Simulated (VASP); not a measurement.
# BiTe: energy along a vibration (SMASS = -2)

BiTe, I4mm (no. 107), 2 atoms in the cell. PBE, energy along a line of displacements; PAW potentials Bi_d, Te (PBE set).

Space group without the displacement: Fm-3m (no. 225); Mode: optical mode at Gamma along x; Step along the mode (Å): 0.01.

## Input

INCAR:
```
GGA = PE ; PREC = Accurate
ENCUT = 370 ; EDIFF = 1E-7
ALGO = Normal ; LREAL = F
LASPH = T ; ISMEAR = 1
SIGMA = 0.15 ; ISYM = 0
LWAVE = F ; LCHARG = F
IBRION = 0 ; SMASS = -2
POTIM = 1 ; NSW = 9
NELMIN = 4 ; IWAVPR = 11
KPAR = 2
```

KPOINTS:
```
Automatic mesh
0
Gamma
  10 10 10
  0 0 0
```

POSCAR:
```
BiTe
1.0
    0.0000000000      3.2350000000      3.2350000000
    3.2350000000      0.0000000000      3.2350000000
    3.2350000000      3.2350000000      0.0000000000
Bi Te
1 1
Direct
    0.0023437839     -0.0023437839     -0.0023437839
    0.4961614037      0.5038385963      0.5038385963

    0.0037910704   0.0000000000   0.0000000000
   -0.0062089296   0.0000000000   0.0000000000
```

Commands:
```
cat potpaw_PBE.64/Bi_d/POTCAR potpaw_PBE.64/Te/POTCAR > POTCAR
mpirun -np 2 vasp_std > vasp.out
```

## Result

- Harmonic frequency (THz, negative if unstable): 2.83
- Force constant (eV/Å²): 2.59
- Cubic term (eV/Å³): 0.0
- Quartic term (eV/Å⁴): 1

Energy along the mode:

| Displacement (Å) | Energy (meV) |
|---|---|
| -0.040 | 2.075 |
| -0.030 | 1.166 |
| -0.020 | 0.518 |
| -0.010 | 0.130 |
| 0.000 | 0.000 |
| 0.010 | 0.130 |
| 0.020 | 0.518 |
| 0.030 | 1.166 |
| 0.040 | 2.074 |

OSZICAR:
```
N       E                     dE             d eps       ncg     rms          rms(c)
DAV:   1     0.138568733801E+03    0.13857E+03   -0.84901E+03 14156   0.112E+03
DAV:   2     0.205586605721E+01   -0.13651E+03   -0.13477E+03 15792   0.319E+02
DAV:   3    -0.697488529849E+01   -0.90308E+01   -0.88901E+01 17982   0.927E+01
DAV:   4    -0.718455417966E+01   -0.20967E+00   -0.20872E+00 16450   0.164E+01
DAV:   5    -0.719202734073E+01   -0.74732E-02   -0.74729E-02 18636   0.264E+00    0.649E+00
DAV:   6    -0.716410600864E+01    0.27921E-01   -0.10606E-01 18114   0.236E+00    0.404E+00
DAV:   7    -0.716843714431E+01   -0.43311E-02   -0.30514E-02 17346   0.111E+00    0.503E-01
DAV:   8    -0.716809760699E+01    0.33954E-03   -0.50782E-03 16548   0.589E-01    0.138E-01
DAV:   9    -0.716825026670E+01   -0.15266E-03   -0.47169E-04 14926   0.166E-01    0.442E-02
DAV:  10    -0.716825122939E+01   -0.96269E-06   -0.14115E-05 18584   0.287E-02    0.302E-02
DAV:  11    -0.716825303543E+01   -0.18060E-05   -0.10772E-05 14620   0.207E-02    0.923E-03
DAV:  12    -0.716825287504E+01    0.16039E-06   -0.14359E-06 17346   0.983E-03    0.367E-03
[... left out ...]
      8 T=  3176. E= -.67586022E+01 F= -.71691615E+01 E0= -.71688327E+01  EK= 0.41056E+00 SP= 0.00E+00 SK= 0.00E+00
[... last step whole ...]
       N       E                     dE             d eps       ncg     rms          rms(c)
DAV:   1    -0.716797694210E+01    0.11846E-02   -0.12115E-01 15174   0.244E+00    0.379E-02
DAV:   2    -0.716824957239E+01   -0.27263E-03   -0.27862E-03 19594   0.508E-01    0.151E-02
DAV:   3    -0.716825251221E+01   -0.29398E-05   -0.29202E-05 17120   0.506E-02    0.108E-02
DAV:   4    -0.716825325561E+01   -0.74341E-06   -0.30638E-06 19052   0.165E-02    0.129E-03
DAV:   5    -0.716825323447E+01    0.21144E-07   -0.27314E-07 14754   0.420E-03
      9 T=  3176. E= -.67576939E+01 F= -.71682532E+01 E0= -.71679408E+01  EK= 0.41056E+00 SP= 0.00E+00 SK= 0.00E+00
```

VASP 6.6.1 took 864 s on 2 cores (Intel Xeon Platinum 8375C @ 2.90GHz (Ice Lake)), a shared host.
